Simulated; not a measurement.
## ¹⁷O NMR of the central transition in WO3

Cell: a diffraction structure from the COD, its atoms then relaxed with PBE in this cell.

Space group P6/mmm (No. 191); a = 7.2980, c = 3.8990 Å, γ = 120.00°.

| site | Wyckoff | site symmetry | x | y | z |
| --- | --- | --- | --- | --- | --- |
| W | 3f | mmm | 0.5000 | 0.0000 | 0.0000 |
| O4 | 3g | mmm | 0.5000 | 0.0000 | 0.5000 |
| O7 | 6l | mm2 | 0.2116 | 0.4231 | 0.0000 |

One atom of each set is listed.

Method: Kohn–Sham DFT, PBE, plane waves and PAW, with spin–orbit coupling, 420 eV cutoff, Γ-centred 5×5×8 k-points, Fermi–Dirac smearing 0.02 eV.

¹⁷O has I = 5/2 and Q = -25.58 mb (Pyykkö 2018); at 11.7 T its Larmor frequency is ν₀ = 67.6 MHz. Only the quadrupole interaction is simulated: positions count from each site's isotropic chemical shift, and J coupling is left out, as are shift anisotropy and dipolar coupling, which fast spinning averages.

(1) Give C_Q, η, the quadrupolar product P_Q = |C_Q|(1 + η²/3)^½, the second-order isotropic shift and the breadth of the pattern (fast magic-angle spinning) for each O site.

Answers

(1) 

| site | first shell | C_Q (MHz) | η | P_Q (MHz) | δ_QIS (ppm) | breadth (kHz) |
| --- | --- | --- | --- | --- | --- | --- |
| O4 | 2 W at 1.95 Å, angle 180° | -2.79 | 0.01 | 2.79 | -10.2 | 1.49 |
| O7 | 2 W at 1.89 Å, angle 150° | -1.29 | 0.14 | 1.30 | -2.21 | 0.333 |

δ_QIS = −(ν_Q²/30ν₀²)[I(I+1) − 3/4](1 + η²/3) × 10⁶ ppm with ν_Q = 3|C_Q|/[2I(2I−1)]; it falls as 1/B₀² in ppm, and the breadth as 1/B₀ in kHz.

At O4 V_zz points along the line of its two bonds (within 1°). At O7 V_zz runs parallel to the line that joins its two neighbours (within 1°).

At this cell the PBE pressure is 2.7 GPa (principal stresses up to 9 GPa in size), so it isn't the equilibrium cell of PBE.

Cost: the run behind this (12 atoms in its input) took 48 s on 4 threads of Arm Neoverse V2, with a peak memory of 1.8 GiB. The command was `dft run input.yaml --threads 4 --pin off --max-ram 8192MiB --backend cpu --events-out ev --progress --plain --runs-dir out`. The host was shared, and the program was a development build.
